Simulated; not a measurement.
All numbers below come from an electronic-structure code, DFT PBE, scalar-relativistic, plane waves, PAW. All cells share a 420 eV cutoff and Γ-centred k meshes spaced at most about 0.3 Å⁻¹ (about 0.25 or finer for metals, 2π included). No spin polarisation.

Energies over the elements count from the elements' standard structures at the same level (O₂ as a molecule), with no fitted energy shifts.

Temperature and zero-point effects are left out. Only the structures computed here compete, so a lower one can exist. These runs have no spin–orbit coupling, which can matter for Bi and Ta. An odd number of electrons in the primitive cell allows no gap without spin; a larger cell or a magnetic state could open one. The cell is a metal run without spin; a magnetic state may lie lower.

A search for TaBi₂O₂ gave 5 distinct relaxed structures. Coordination counts O atoms around Bi and Ta (those within 1.25 times the shortest such distance or 1.15 times the sum of covalent radii; the shortest distance is added where it is long for a bond). Cells relaxed within their symmetry can be saddle points.

Question: Which structure of TaBi₂O₂ came out lowest?

Answer: The one with space group C2 (No. 5), reached from: CoH2O2 type (C2). It has a = 5.442 Å, b = 5.454 Å, c = 8.254 Å, β = 104.4°, 23.7 Å³/atom, no gap on the mesh. Around Ta lie 4 O at 1.95–1.96 Å and 2 Bi at 3.22 Å; Bi has 4 Bi at 3.10–3.21 Å, 1 Ta at 3.22 Å and 2 O at 3.40–3.55 Å; O has 2 Ta at 1.95–1.96 Å, 4 O at 2.79–2.82 Å and 2 Bi at 3.40–3.55 Å. Its energy over the elements is −1.31 eV/atom. It lies below the elements, which doesn't yet make it stable against other compounds or structures. An observed structure of this formula, if there is one, may be missing.

```
CELL_PARAMETERS angstrom
2.72098 -2.72706 0.00000
2.72098 2.72706 0.00000
-2.05605 0.00000 7.99375
ATOMIC_POSITIONS crystal
Ta 0.03169 0.96831 0.00000
Bi 0.84278 0.74404 0.59968
Bi 0.25596 0.15722 0.40032
O 0.51355 0.95792 0.95853
O 0.04208 0.48645 0.04147
```

Question: How much higher is the R-3m structure with 20.1 Å³/atom and coordination Ta 6, Bi 3 from 3.4 Å (reached from: random cell)?

Answer: 99 meV/atom. It has no gap on its mesh.

Question: How much higher is the P-3m1 structure with 22.4 Å³/atom and coordination Ta 6, Bi 3 from 4.0 Å (reached from: a cell proposed by chemical analogy)?

Answer: 155 meV/atom. It has no gap on its mesh.

Some structure types and database cells were kept out of the candidates from the start, so a known form may be missing.
